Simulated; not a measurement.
## Energy ranking of Hg2H3F structures

These are results of DFT PBE, scalar-relativistic, plane waves, PAW, not measurements. All cells share a 420 eV cutoff and Γ-centred k meshes spaced at most about 0.3 Å⁻¹ (about 0.25 or finer for metals, 2π included). No spin polarisation.

Energies over the elements count from the elements' standard structures at the same level (F₂, H₂ as molecules), with no fitted energy shifts. The references include crystalline Hg.

All energies are static (0 K, no zero-point motion). Larger cells and other orderings weren't all tried, so the list isn't exhaustive. No dispersion correction is applied, so the spacing and binding between layers, chains or molecules are poorly described (P4mm at 22.4 Å³/atom, P4mm at 22.8 Å³/atom, Amm2), and this can change margins and order among such cells. These runs have no spin–orbit coupling, which can matter for Hg. Kohn–Sham gaps at this level usually fall short of measured ones. The missing spin–orbit coupling can work the other way here. With hydrogen, zero-point motion can shift formation energies by some tens of meV/atom.

Invented guesses were relaxed alike, and ends that match in structure were merged. ΔE counts from the first row. Coordination counts H or Hg atoms around F (for each partner element, those within 1.25 times its shortest distance or 1.15 times the sum of covalent radii, where it is the nearest in units of that sum or under 1.3). The ends were matched against large subsets of the Crystallography Open Database and the Materials Project, so a missing match doesn't prove that a structure is unreported.

```
#                         reached from  type and space group  atoms  Å³/atom  coordination  ΔE (meV/atom)  gap on mesh (eV)  in databases
1  a cell proposed by chemical analogy         P4mm (No. 99)      6     22.4           F 1              0              2.55      no match
2                 Dy2CuAg3 type (P4mm)         P4mm (No. 99)      6     22.8           F 1             29              0.00      no match
3  a cell proposed by chemical analogy         Amm2 (No. 38)      6     19.7           F 1            268              3.05      no match
```

The lowest: Space group P4mm (No. 99), tetragonal, a = 4.195 Å, c = 7.626 Å. Around Hg on its first site lie 1 H at 2.61 Å and 4 Hg at 3.42 Å; Hg on its second site is surrounded by 1 H at 3.26 Å, 4 Hg at 3.42 Å and 1 H at 3.61 Å; H on its first site has 1 H at 0.75 Å, 4 H at 2.97 Å, 4 F at 3.10 Å and 1 Hg at 3.26 Å; H on its second site has 1 H at 0.75 Å, 4 H at 3.05 Å, 4 F at 3.39 Å and 5 Hg at 3.53–3.61 Å; F is surrounded by 1 H at 0.94 Å; 1 more site not described. Its energy over the elements is −0.459 eV/atom. Whether it is stable depends on the other phases of the system, which aren't compared here. An observed structure of this formula, if there is one, may be missing.

```cif
data_structure
_symmetry_space_group_name_H-M 'P 1'
_symmetry_Int_Tables_number 1
_cell_length_a 4.1955
_cell_length_b 4.1955
_cell_length_c 7.6264
_cell_angle_alpha 90.000
_cell_angle_beta 90.000
_cell_angle_gamma 90.000
_cell_volume 134.24
loop_
_atom_site_label
_atom_site_type_symbol
_atom_site_fract_x
_atom_site_fract_y
_atom_site_fract_z
_atom_site_occupancy
Hg1 Hg 0.00000 0.00000 0.01016 1
Hg2 Hg 0.50000 0.50000 0.23299 1
H1 H 0.50000 0.50000 0.66035 1
H2 H 0.50000 0.50000 0.75900 1
H3 H 0.00000 0.00000 0.66758 1
F1 F 0.00000 0.00000 0.54392 1
```

The second: Space group P4mm (No. 99), tetragonal, a = 3.249 Å, c = 12.971 Å. Hg on its first site has 4 H at 3.01 Å, 1 H at 3.25 Å and 4 Hg at 3.25 Å; Hg on its second site is surrounded by 1 F at 3.17 Å and 4 Hg at 3.25 Å; H on its first site has 1 H at 0.75 Å, 1 Hg at 3.25 Å, 4 H at 3.25 Å and 4 H at 3.34 Å; around F lie 1 H at 0.94 Å and 1 Hg at 3.17 Å; 2 more sites not described. Counting H or Hg atoms around F, the first and the second both have F 1. The first and the second both hold H–H pairs as short as in free H₂ molecules. Cells relaxed within their symmetry can be saddle points. Some structure types and database cells were kept out of the candidates from the start, so a known form may be missing.
